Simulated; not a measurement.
## Te3Pd: from a trial structure to a relaxed crystal

The calculation used DFT PBE, scalar-relativistic, plane waves, PAW. Cutoff 420 eV, Γ-centred k mesh, Gaussian smearing, no spin polarisation in the final step.

The start puts Te3Pd on the Li3N structure type (P6/mmm, No. 191), with Pd in place of N, Te in place of Li, at a guessed volume.

```xyz
4
Lattice="5.0570 0.0000 0.0000 -2.5285 4.3795 0.0000 0.0000 0.0000 5.3372" Properties=species:S:1:pos:R:3 pbc="T T T"
Te    0.0000    0.0000    2.6686
Te    0.0000    2.9197    0.0000
Te    2.5285    1.4598    0.0000
Pd    0.0000    0.0000    0.0000
```

Cell and atoms relax at zero pressure; the relaxation can't lower the symmetry of the start. After a coarse first stage the cell is made exact in the group found at 0.06 Å.

Formation energies are uncorrected and refer to the elements' standard structures at the same level.

What does it relax into?

It keeps P6/mmm (No. 191). The result has the Li3N structure. Conventional cell: a = 5.310 Å, c = 5.163 Å. Te on Wyckoff site b (1 atom of the primitive cell) has 2 Pd at 2.58 Å; Te on Wyckoff site c (2 atoms of the primitive cell) has 3 Pd at 3.07 Å and 3 Te at 3.07 Å; around Pd lie 2 Te at 2.58 Å and 6 Te at 3.07 Å.

Space group P6/mmm (No. 191). a = 5.310 Å, b = 5.310 Å, c = 5.163 Å, α = 90.00°, β = 90.00°, γ = 120.00°
```csv
atom,site,symmetry,x,y,z
Te,1b,6/mmm,0.0000,0.0000,0.5000
Te,2c,-6m2,0.3333,0.6667,0.0000
Pd,1a,6/mmm,0.0000,0.0000,0.0000
```

What are its volume, energy, density and gap?

The volume per atom is 31.52 Å³, the density is 6.44 g/cm³ and the energy over the elements is 0.29 eV/atom. The gap on the 12×12×10 mesh is 0 eV (a metal).

The final run used a 12×12×10 mesh on its 4-atom cell and 0.10 eV smearing. The k mesh leaves about 4 meV/atom of noise in metals. Spin–orbit coupling is left out. A structure relaxed within its symmetry needn't be a true minimum.

Cost: 3 runs of about 3.6 core-minutes in all, on AMD EPYC 7R43 (Zen 3) (shared hosts).